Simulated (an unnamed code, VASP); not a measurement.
# C (C strained to the junction's net) in two plane-wave programs, part 2 of 2

Aim: how closely do two programs agree when they are given the same cell, functional and k mesh? Of the first pair: The structure shown is the start of the unnamed-code relaxation below; VASP solves that cell, so the two are compared at the walk's first step.

VASP 6.6.1 and the unnamed code.

So far: Starting point; the unnamed code: relaxation, PBE with D3(BJ); VASP: single point, PBE with D3(BJ), start cell, pair 1.

**3. VASP: single point, PBE with D3(BJ), start cell, pair 1 (continued)**

Level of this step: PBE with D3(BJ); plane waves and PAW (C) (VASP).

Numbers of over 12 decimals in the logs are rounded to 6 here.

Parts of OUTCAR (step 3):

```text
ion  position               nearest neighbor table
   1  0.000  0.000  0.000-   6 1.51   6 1.51   6 1.51   2 1.57
   2  0.000  0.000  0.250-   3 1.51   3 1.51   3 1.51   1 1.57
   3  0.333  0.667  0.333-   2 1.51   2 1.51   2 1.51   4 1.57
   4  0.333  0.667  0.583-   5 1.51   5 1.51   5 1.51   3 1.57
   5  0.667  0.333  0.667-   4 1.51   4 1.51   4 1.51   6 1.57
   6  0.667  0.333  0.917-   1 1.51   1 1.51   1 1.51   5 1.57

  LATTYP: Found a hexagonal cell.
 ALAT       =     2.4600000000
 C/A-ratio  =     2.5584532520

 Subroutine GETGRP returns: Found 12 space group operations
 (whereof  6 operations were pure point group operations)

The static configuration has the point symmetry C_3v.
 The point group associated with its full space group is D_3d.

 Found    165 irreducible k-points:

   k-points           NKPTS =    165   k-points in BZ     NKDIM =    165   number of bands    NBANDS=     18

   dimension x,y,z NGX =    18 NGY =   18 NGZ =   48
   dimension x,y,z NGXF=    36 NGYF=   36 NGZF=   96

   ENCUT  =  520.0 eV  38.22 Ry    6.18 a.u.   4.57  4.57 11.70*2*pi/ulx,y,z

   NELECT =      24.0000    total number of electrons

 k-points in reciprocal lattice and weights: Automatic mesh
   0.00000000  0.00000000  0.00000000       0.001
   0.05555556  0.00000000  0.00000000       0.004
   0.11111111  0.00000000  0.00000000       0.004
   0.16666667  0.00000000  0.00000000       0.004
   0.22222222  0.00000000  0.00000000       0.004
   0.27777778  0.00000000  0.00000000       0.004
   0.33333333  0.00000000  0.00000000       0.004
   0.38888889  0.00000000  0.00000000       0.004
   0.44444444  0.00000000  0.00000000       0.004
[...]
-0.27777778 -0.38888889  0.40000000       0.007
   0.33333333  0.33333333  0.40000000       0.002

 average (electrostatic) potential at core
       1 -44.9297       2 -44.9297       3 -44.9297       4 -44.9297       5 -44.9297
       6 -44.9297

 E-fermi :  12.2624

 k-point     1 :       0.0000    0.0000    0.0000
  band No.  band energies     occupation
    ...
      8       8.1590      2.00000
      9       8.1590      2.00000
     10      10.1136      2.00000
     11      10.2124      2.00000
     12      10.2124      2.00000
     13      14.8576      0.00000
     14      16.3179      0.00000
     15      16.3179      0.00000
     16      18.7944      0.00000
     17      18.7944      0.00000
    ...

 k-point     2 :       0.0556    0.0000    0.0000
  band No.  band energies     occupation
    ...
      8       8.1052      2.00000
      9       8.3257      2.00000
     10       9.7167      2.00000
     11       9.9860      2.00000
     12      10.0438      2.00000
     13      15.0191      0.00000
     14      16.5250      0.00000
     15      16.5961      0.00000
     16      18.3764      0.00000
     17      18.6789      0.00000
    ...

 k-point     3 :       0.1111    0.0000    0.0000
  band No.  band energies     occupation
    ...
      8       7.4010      2.00000
      9       8.2016      2.00000
     10       8.5269      2.00000
     11       9.4237      2.00000
     12       9.8097      2.00000
     13      15.3439      0.00000
     14      17.0550      0.00000
     15      17.2996      0.00000
     16      17.8011      0.00000
     17      19.0166      0.00000
    ...

 Edisp (eV)   -1.18418

  Total       6.14647     6.14647    -4.58291     0.00000    -0.00000     0.00000
  in kB     298.55401   298.55387  -222.60692     0.00000    -0.00000     0.00000
  external pressure =      124.83 kB  Pullay stress =        0.00 kB

  energy-cutoff  :      520.00
  volume of cell :       32.98
      direct lattice vectors                 reciprocal lattice vectors
     2.460000000  0.000000000  0.000000000     0.406504065  0.234695286  0.000000000
    -1.230000000  2.130422000  0.000000000     0.000000000  0.469390571  0.000000000
     0.000000000  0.000000000  6.293795000     0.000000000  0.000000000  0.158886649

 POSITION                                       TOTAL-FORCE (eV/Angst)
 -----------------------------------------------------------------------------------
     -0.00000      0.00000      0.00000         0.000000     -0.000000      0.135864
     -0.00000      0.00000      1.57345         0.000000      0.000000     -0.135864
      0.00000      1.42028      2.09793        -0.000000     -0.000000      0.135864
      0.00000      1.42028      3.67138         0.000000      0.000000     -0.135864
      1.23000      0.71014      4.19586        -0.000000     -0.000000      0.135864
      1.23000      0.71014      5.76931        -0.000000      0.000000     -0.135864
 -----------------------------------------------------------------------------------
    total drift:                               -0.000000     -0.000466     -0.000077

  FREE ENERGIE OF THE ION-ELECTRON SYSTEM (eV)
  ---------------------------------------------------
  free  energy   TOTEN  =       -55.5185436642 eV

  energy  without entropy=      -55.5185436641  energy(sigma->0) =      -55.51854366

 total charge
# of ion       s       p       d       tot
------------------------------------------
    1        0.835   1.782   0.000   2.617
    2        0.835   1.782   0.000   2.617
    3        0.835   1.782   0.000   2.617
    4        0.835   1.782   0.000   2.617
    5        0.835   1.782   0.000   2.617
    6        0.835   1.782   0.000   2.617
--------------------------------------------------
tot          5.011  10.691   0.000  15.703

[... 3 further parts left out ...]
```

The run ends at a pressure of 12.48 GPa, with forces up to 0.14 eV/Å.

**4. Comparison**

Known differences besides the potentials themselves: the cutoff is 420 eV in the unnamed code and 520 eV in VASP. Total energies have different zeros and are not compared.

Forces (eV/Å; atoms numbered as in POSCAR):

```
atom       unnamed x, y, z          VASP x, y, z
  C1   0.000, 0.000, 0.122   0.000, 0.000, 0.136
  C2  0.000, 0.000, -0.122  0.000, 0.000, -0.136
  C3   0.000, 0.000, 0.122   0.000, 0.000, 0.136
  C4  0.000, 0.000, -0.122  0.000, 0.000, -0.136
  C5   0.000, 0.000, 0.122   0.000, 0.000, 0.136
  C6  0.000, 0.000, -0.122  0.000, 0.000, -0.136
```

The forces differ by 8.3 meV/Å r.m.s., which is 10.5 % of the r.m.s. force of 0.078 eV/Å (both taken over all components).

**5. The unnamed code: relaxation, PBE with D3(BJ)**

This run makes the geometry at which the two programs are then compared. The cell compared in this pair holds 32.36 Å³, against 32.98 Å³ for the pair before.

The structure compared here is the end of the unnamed-code relaxation.

This is the run of step 2 again, met here at its other cell.

**6. VASP: single point, PBE with D3(BJ), cell relaxed in part, pair 2**

The same cell, functional, mesh and smearing now go to VASP, with its own data sets.

The input, INCAR:

```
SYSTEM = C
PREC = Accurate
ENCUT = 600
EDIFF = 1E-06
NELM = 120
ISMEAR = -1
SIGMA = 0.1
LREAL = .FALSE.
ALGO = Normal
GGA = PE
IVDW = 12
NBANDS = 18
LORBIT = 11
LWAVE = .FALSE.
LCHARG = .FALSE.
ISIF = 2
LASPH = .TRUE.
GGA_COMPAT = .FALSE.
EFERMI = MIDGAP
KPAR = 2
```

The input, POSCAR:

```
C
1.0
    2.4600000000      0.0000000000      0.0000000000
   -1.2300000000      2.1304224933      0.0000000000
    0.0000000000      0.0000000000      6.1746924496
C
6
Direct
    0.0000000000      1.0000000000      0.0002662256
    0.0000000000      1.0000000000      0.2497337744
    0.3333333333      0.6666666667      0.3335995589
    0.3333333333      0.6666666667      0.5830671077
    0.6666666667      0.3333333333      0.6669328923
    0.6666666667      0.3333333333      0.9164004411
```

The input, KPOINTS:

```
Automatic mesh
0
Gamma
18 18 5
0 0 0
```

Potentials, in the order of the species: C (PBE family, release 64).

Started as:

```bash
$ mpirun -np 2 vasp_std
```

The log of the run:

```text
[... set-up lines as in an earlier step ...]
 entering main loop
       N       E                     dE             d eps       ncg     rms          rms(c)
DAV:   1     0.645855883054E+02    0.64586E+02   -0.14962E+04  5940   0.149E+03
DAV:   2    -0.531684747815E+02   -0.11775E+03   -0.11387E+03  7576   0.248E+02
DAV:   3    -0.565757182457E+02   -0.34072E+01   -0.33956E+01  8330   0.421E+01
DAV:   4    -0.565955473811E+02   -0.19829E-01   -0.19811E-01  8200   0.336E+00
[...]
DAV:   9    -0.543708298214E+02   -0.86663E-04   -0.30029E-04  8180   0.134E-01    0.296E-02
DAV:  10    -0.543708868136E+02   -0.56992E-04   -0.50328E-05  7414   0.643E-02    0.649E-03
DAV:  11    -0.543708866153E+02    0.19830E-06   -0.49254E-07  7210   0.604E-03
   1 F= -.55577826E+02 E0= -.55577826E+02  d E =-.542405E-10
```

Hardware: 2 MPI ranks of AMD EPYC 9R45 (Zen 5), shared host.

OUTCAR, selected parts (step 6):

```text
 Edisp (eV)   -1.20694

  Total       6.20512     6.20512     0.00777     0.00000     0.00000     0.00000
  in kB     307.21653   307.21653     0.38465     0.00000     0.00000     0.00000
  external pressure =      204.94 kB  Pullay stress =        0.00 kB

 POSITION                                       TOTAL-FORCE (eV/Angst)
 -----------------------------------------------------------------------------------
      0.00000      0.00000      0.00164        -0.000000     -0.000000      0.007996
      0.00000      0.00000      1.54203         0.000000      0.000000     -0.007996
     -0.00000      1.42028      2.05987        -0.000000     -0.000000      0.007996
     -0.00000      1.42028      3.60026        -0.000000      0.000000     -0.007996
      1.23000      0.71014      4.11811         0.000000     -0.000000      0.007996
      1.23000      0.71014      5.65849        -0.000000      0.000000     -0.007996
 -----------------------------------------------------------------------------------
    total drift:                               -0.000000      0.000000     -0.000000

  FREE ENERGIE OF THE ION-ELECTRON SYSTEM (eV)
  ---------------------------------------------------
  free  energy   TOTEN  =       -55.5778263352 eV

  energy  without entropy=      -55.5778263351  energy(sigma->0) =      -55.57782634

[... 1 part as in an earlier step ...]

[... 2 further parts left out ...]
[key lines of the parts left out:]
E-fermi :  12.6079
```

The run ends at a pressure of 20.49 GPa, with forces up to 0.0080 eV/Å.

**7. Side by side**

What differs besides the data sets and the points named for the pairs above, as far as they apply: the cutoff is 420 eV in the unnamed code and 600 eV in VASP; the unnamed code's pressure holds a Pulay correction, VASP's none. Total energies have different zeros and are not compared.

Both answers:

```
              quantity  unnamed  VASP  difference
        pressure (GPa)   20.35  20.49       -0.14
gap on the k mesh (eV)   4.198  4.190      +0.008
```

The largest component of a force difference here is 8 meV/Å. A gap on the mesh is an upper bound, since the band edges may lie between its points.

**8. What came out**

| Quantity | Value |
| --- | --- |
| r.m.s. force difference (single point, PBE with D3(BJ), start cell, pair 1) | 8.3 meV/Å |
| difference in gap on the k mesh (single point, PBE with D3(BJ), cell relaxed in part, pair 2) | 0.0082 eV |

**Reading.** The r.m.s. force difference is 8.3 meV/Å (single point, PBE with D3(BJ), start cell, pair 1), within the 12 meV/Å picked in this series as the mark of a large difference. How closely two codes agree says nothing of how well the functional describes the real material.

[Lines on the potential files, build, host, timing and source positions are cut from VASP's logs without a mark.]

[Logs are printed without paths, hosts, clocks, repeated set-up lines and the standing remarks that a program may print on its own settings, such as how far it seeks lower states.]

[Hosts, paths, dates, database ids (printed as entryN), source tags and the programs' standing remarks are cut or masked in the printed files.]

[VASP runs that did not converge can be left out without a line of their own.]
